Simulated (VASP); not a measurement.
# Fe (Pm-3m) in VASP: a series of runs, part 2 of 2

VASP 6.6.1. Earlier steps stand in the parts before.

**6. Relaxation of cell and atoms, LDA**

This run uses another cell than the first one, of 12.72 Å³/atom, 1.174 times its volume.

INCAR

```
SYSTEM = Fe
PREC = Accurate ; ENCUT = 600
EDIFF = 1E-7 ; ISMEAR = -1
SIGMA = 0.1 ; LREAL = .False.
LASPH = .True. ; NELM = 60
ALGO = Normal ; ISIF = 3
LWAVE = .False. ; LCHARG = .False.
GGA = CA ; IBRION = 2
NSW = 80 ; EDIFFG = -0.01
```

KPOINTS

```
Automatic mesh
0
Gamma
  13 13 13
  0 0 0
```

POSCAR

```
Fe
1.0
    2.3342634294      0.0000000000      0.0000000000
    0.0000000000      2.3342634294      0.0000000000
    0.0000000000      0.0000000000      2.3342634294
Fe
1
Direct
    0.0000000000      0.0000000000      0.0000000000
```

Potentials or basis: VASP PAW LDA potentials, release 64 (Fe).

Started as:

```bash
cat potpaw_LDA.64/Fe/POTCAR > POTCAR
mpirun -np 1 vasp_std > vasp.out
```

OUTCAR:

```text
SYSTEM = Fe
   PREC = Accurate
   ENCUT = 600
   EDIFF = 1E-7
   ISMEAR = -1
   LREAL = .False.
   LASPH = .True.
   NELM = 60
   ISIF = 3
   GGA = CA
   IBRION = 2
   NSW = 80
   EDIFFG = -0.01

 ion  position               nearest neighbor table
   1  0.000  0.000  0.000-

  LATTYP: Found a simple cubic cell.
 ALAT       =     2.3342634294

  Lattice vectors:

 A1 = (   2.3342634294,   0.0000000000,   0.0000000000)
 A2 = (   0.0000000000,   2.3342634294,   0.0000000000)
 A3 = (   0.0000000000,   0.0000000000,   2.3342634294)

Analysis of symmetry for initial positions (statically):
=====================================================================
 Subroutine PRICEL returns:
 Original cell was already a primitive cell.

 Routine SETGRP: Setting up the symmetry group for a
 simple cubic supercell.

 Subroutine GETGRP returns: Found 48 space group operations
 (whereof 48 operations were pure point group operations)
 out of a pool of 48 trial point group operations.

The static configuration has the point symmetry O_h .

Analysis of symmetry for dynamics (positions and initial velocities):
=====================================================================
 Subroutine PRICEL returns:
 Original cell was already a primitive cell.

 Routine SETGRP: Setting up the symmetry group for a
 simple cubic supercell.

 Subroutine GETGRP returns: Found 48 space group operations
 (whereof 48 operations were pure point group operations)
 out of a pool of 48 trial point group operations.

The dynamic configuration has the point symmetry O_h .

 Subroutine INISYM returns: Found 48 space group operations
 (whereof 48 operations are pure point group operations),
 and found     1 'primitive' translations

----------------------------------------------------------------------------------------

                                     Primitive cell
[... 125 lines left out ...]
 NGX is ok and might be reduce to    20
   NGX =  9   NGY =  9   NGZ =  9

--------------------------------------- Ionic step        1  -------------------------------------------

 number of electron       8.0000006 magnetization

 Free energy of the ion-electron system (eV)
  ---------------------------------------------------
  ext. energy  EPLUGINS =         0.00000000
  ---------------------------------------------------
  free energy    TOTEN  =        -8.18489561 eV

  energy without entropy =       -8.09701682  energy(sigma->0) =       -8.14095622

------------------------ aborting loop because EDIFF is reached ----------------------------------------

  FORCE on cell =-STRESS in cart. coord.  units (eV):
  Direction    XX          YY          ZZ          XY          YZ          ZX
  --------------------------------------------------------------------------------------
  -------------------------------------------------------------------------------------
  Total       -2.2595639     -2.2595639     -2.2595639      0.0000000     -0.0000000     -0.0000000
  in kB     -284.6332332   -284.6332332   -284.6332332      0.0000000     -0.0000000     -0.0000000
  external PRESSURE =    -284.6332332 kB  Pullay stress =       0.0000000 kB
[... 197 lines left out ...]
--------------------------------------- Ionic step        7  -------------------------------------------

 number of electron       8.0000003 magnetization

 Free energy of the ion-electron system (eV)
  ---------------------------------------------------
  ext. energy  EPLUGINS =         0.00000000
  ---------------------------------------------------
  free energy    TOTEN  =        -8.38324734 eV

  energy without entropy =       -8.31515538  energy(sigma->0) =       -8.34920136

 E-fermi :   6.4598     XC(G=0): -13.6120

 val. band max:        6.4440992851   @ k =   0.3077   0.0769   0.0769
 cond. band min:       6.4726907717   @ k =   0.3077   0.3077   0.0769
 fundamental gap:      0.0285914866
 Fermi energy:         6.4597913332

 k-point     1 :       0.0000    0.0000    0.0000
  band No.  band energies     occupation
      1      -2.2272      2.00000
      2       2.2349      2.00000
      3       2.2349      2.00000
      4       7.5462      0.00004
      5       7.5462      0.00004
      6       7.5462      0.00004
      7      28.1231      0.00000
      8      28.1231      0.00000
[... 243 lines left out ...]
 k-point    24 :       0.3846    0.3077    0.0000
  band No.  band energies     occupation
      1       1.8625      2.00000
      2       3.2252      2.00000
      3       5.9854      1.98275
      4       6.1889      1.87506
      5       6.5734      0.48620
      6       8.3048      0.00000
      7      15.3542      0.00000
      8      21.7813      0.00000

 [... further k-points ...]

------------------------ aborting loop because EDIFF is reached ----------------------------------------

  FORCE on cell =-STRESS in cart. coord.  units (eV):
  Direction    XX          YY          ZZ          XY          YZ          ZX
  --------------------------------------------------------------------------------------
  -------------------------------------------------------------------------------------
  Total       -0.0011905     -0.0011905     -0.0011905      0.0000000      0.0000000      0.0000000
  in kB       -0.1766035     -0.1766035     -0.1766035      0.0000000      0.0000000      0.0000000
  external PRESSURE =      -0.1766035 kB  Pullay stress =       0.0000000 kB
[... 16 lines left out ...]
  FREE ENERGIE OF THE ION-ELECTRON SYSTEM (eV)
  ---------------------------------------------------
  free  energy   TOTEN  =        -8.3832473368 eV

  energy  without entropy=       -8.3151553778  energy(sigma->0) =       -8.34920136

 reached required accuracy - stopping structural energy minimisation
```

Wall time 18 s (1 thread of AMD EPYC 9R45 (Zen 5), shared host); peak memory 0.1 GiB.

What came out:

```
Free energy                            : -8.3832 eV
Relaxed volume                         : 10.80 Å³/atom
Relaxed cell                           : a = 2.210 Å, b = 2.210 Å, c = 2.210 Å, α = 90.00°, β = 90.00°, γ = 90.00°
Space group after relaxing (to 0.05 Å) : Pm-3m (No. 221)
Energy gained by relaxing              : 198.4 meV/atom
Ionic steps                            : 7
Pressure after relaxing                : 0.0 GPa
Band gap on the k mesh                 : none (metal or under the smearing width)
```

The path:
| step | energy change (eV) | largest force (eV/Å) | pressure (GPa) | volume (Å³) |
| --- | --- | --- | --- | --- |
| 1 | 0.0000 | 0.0000 | -28.46 | 12.72 |
| 2 | 0.1308 | 0.0000 | 68.84 | 9.00 |
| 3 | -0.1980 | 0.0000 | -1.67 | 10.87 |
| 4 | -0.1983 | 0.0000 | -0.37 | 10.82 |
| 5 | -0.1983 | 0.0000 | 0.43 | 10.78 |
| 6 | -0.1983 | 0.0000 | -0.45 | 10.82 |
| 7 | -0.1984 | 0.0000 | -0.02 | 10.80 |

Final structure:
```
CELL_PARAMETERS angstrom
2.21042 0.00000 0.00000
0.00000 2.21042 0.00000
0.00000 0.00000 2.21042
ATOMIC_POSITIONS crystal
Fe 0.00000 0.00000 0.00000
```

Levels at points of the mesh, in eV from the Fermi level:
```
           k point  band 2  band 3  band 4  band 5  band 6  band 7
(0.00, 0.00, 0.00)   -4.22   -4.22    1.09    1.09    1.09   21.66
```

Caveat: the volume moved by over 15 % at a fixed basis, so the end points are rough; the run has no spin polarisation.

**7. Overview**

| task | cell | k mesh | cutoff (eV) | gap on the mesh (eV) | pressure (GPa) |
| --- | --- | --- | --- | --- | --- |
| single point | Pm-3m, 10.84 Å³/atom | 23 × 23 × 23 | 520 | none | -0.8 |
| single point | Pm-3m, 11.71 Å³/atom | 16 × 16 × 16 | 520 | none | -16.9 |
| single point | Pm-3m, 11.27 Å³/atom | 16 × 16 × 16 | 520 | none | -9.8 |
| single point | Pm-3m, 10.84 Å³/atom | 13 × 13 × 13 | 520 | none | -0.8 |
| relaxation of cell and atoms | relaxed | 13 × 13 × 13 | 600 | none | 0.0 |

Alike in all rows: level LDA; potentials or basis VASP PAW LDA potentials, release 64 (Fe); no spin polarisation; smearing fermi-dirac 0.1 eV.

Every run on the cell as given and a fine mesh finds a metal.

Caveats: the run has no spin polarisation; so large a pressure means that the cell lies far from this level's equilibrium, or that cutoff or potentials fall short (some runs); the volume moved by over 15 % at a fixed basis, so the end points are rough (some runs).

Absolute energies hang on the potentials; compare differences alone.
